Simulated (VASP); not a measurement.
Wanted: the native input for a VASP 6.6.1 run.

```
Task                   : relaxation of cell and atoms
Functional             : PBE
Potentials or basis    : VASP PAW PBE potentials, release 64 (Ta_pv, Br)
Cutoff                 : 520 eV
k mesh                 : 3 × 3 × 3
Occupations            : gaussian, width 0.15 eV
Spin                   : no spin polarisation
Further INCAR settings : PREC = Normal; ALGO = Fast; EDIFF = 0.0001; IBRION = 2; EDIFFG = -0.08; NSW = 24; ISIF = 3
```

The structure of TaBr5 lies in POSCAR:

```
TaBr5
1.0
    6.0088787800      0.0000000000      0.0000000000
   -3.0044393900      5.2038416700      0.0000000000
    0.0000000000      0.0000000000      5.7969264400
Ta Br
1 5
Direct
    0.0000000000      0.0000000000      0.0000000000
    0.3333333300      0.6666666700      0.0000000000
    0.6666666700      0.3333333300      0.0000000000
    0.5000000000      0.0000000000      0.5000000000
    0.0000000000      0.5000000000      0.5000000000
    0.5000000000      0.5000000000      0.5000000000
```

The cell was built by a generator and needn't be a form met in nature.

One way to write it, as run:

INCAR

```
SYSTEM = TaBr5
PREC = Normal
ENCUT = 520
EDIFF = 1E-4
ISMEAR = 0
SIGMA = 0.15
LREAL = .False.
LASPH = .True.
NELM = 60
ALGO = Fast
ISIF = 3
LWAVE = .False.
LCHARG = .False.
GGA = PE
IBRION = 2
NSW = 24
EDIFFG = -0.08
```

KPOINTS

```
regular mesh
0
Gamma
  3 3 3
  0 0 0
```

Potentials or basis: VASP PAW PBE potentials, release 64 (Ta_pv, Br).

Launch:

```sh
$ cat potpaw_PBE.64/Ta_pv/POTCAR potpaw_PBE.64/Br/POTCAR > POTCAR
$ mpirun -np 1 vasp_std > vasp.out
```

Results of the run:

```json
{
 "Relaxed volume": "31.91 Å³/atom",
 "Relaxed cell": "a = 5.443 Å, b = 5.443 Å, c = 7.464 Å, α = 90.00°, β = 90.00°, γ = 120.00°",
 "Space group after relaxing (to 0.05 Å)": "P6/mmm (No. 191)",
 "Energy gained by relaxing": "355.0 meV/atom",
 "Ionic steps": "12",
 "Pressure after relaxing": "-0.2 GPa",
 "Band gap on the k mesh": "none (metal or under the smearing width)"
}
```

Caveat: the k mesh is coarse (spacing up to 0.40 Å⁻¹), so the values aren't converged; this functional lacks dispersion, which binds the layers, so the pressure and a relaxed spacing across them are unreliable.

It took 2.3 min on 1 thread of Intel(R) Xeon(R) 6975P-C (Granite Rapids) (shared host), peak memory 0.22 GiB.
